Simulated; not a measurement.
All numbers below come from an electronic-structure code, DFT PBE, scalar-relativistic, plane waves, PAW. Settings: cutoff 420 eV, Γ-centred meshes spaced at most about 0.3 Å⁻¹, and about 0.25 Å⁻¹ or finer for metals (2π included), Gaussian smearing. Spin is collinear in cells that carry moments; the others ran without spin or lost their moments.

All energies are static (0 K, no zero-point motion).

Two relaxed structures of Li2ZrN3:

A. (parallel moments up to 2.5 μB)

Space group P4/mmm (No. 123). a = 6.006 Å, b = 6.006 Å, c = 5.292 Å, α = 90.00°, β = 90.00°, γ = 90.00°
```tsv
atom	site	symmetry	x	y	z
Li	2f	mmm.	0.0000	0.5000	0.0000
Zr	1a	4/mmm	0.0000	0.0000	0.0000
N	2g	4mm	0.0000	0.0000	0.3866
N	1d	4/mmm	0.5000	0.5000	0.5000
```

B. (no moments)

Space group P4/mmm (No. 123). a = 4.123 Å, b = 4.123 Å, c = 4.180 Å, α = 90.00°, β = 90.00°, γ = 90.00°
| atom | site | symmetry | x | y | z |
| --- | --- | --- | --- | --- | --- |
| Li | 2e | mmm. | 0.0000 | 0.5000 | 0.5000 |
| Zr | 1a | 4/mmm | 0.0000 | 0.0000 | 0.0000 |
| N | 2h | 4mm | 0.5000 | 0.5000 | 0.3555 |
| N | 1b | 4/mmm | 0.0000 | 0.0000 | 0.5000 |

**Question.** Which is lower in energy, and by how much?

**Answer.** B is lower, by 1.41 eV/atom. A has space group P4/mmm (No. 123), 31.8 Å³/atom and no gap on its mesh; B has space group P4/mmm (No. 123), 11.8 Å³/atom and no gap. Counting N atoms around Li and Zr (those within 1.25 times the shortest such distance or 1.15 times the sum of covalent radii, 1.27 where that leaves under three; a plus sign parts nearer from farther groups; the shortest distance is added where it exceeds 1.18 times the sum of covalent radii), A has Li 4+4+4 from 3.6 Å, Zr 2 and B has Li 6, Zr 2. A and B both hold N–N pairs. Their magnetic states differ too. The denser one is the lower, and pressure would at first widen the difference. Both come from invented guesses.

Another magnetic order may lie lower. Cells relaxed within their symmetry can be saddle points.
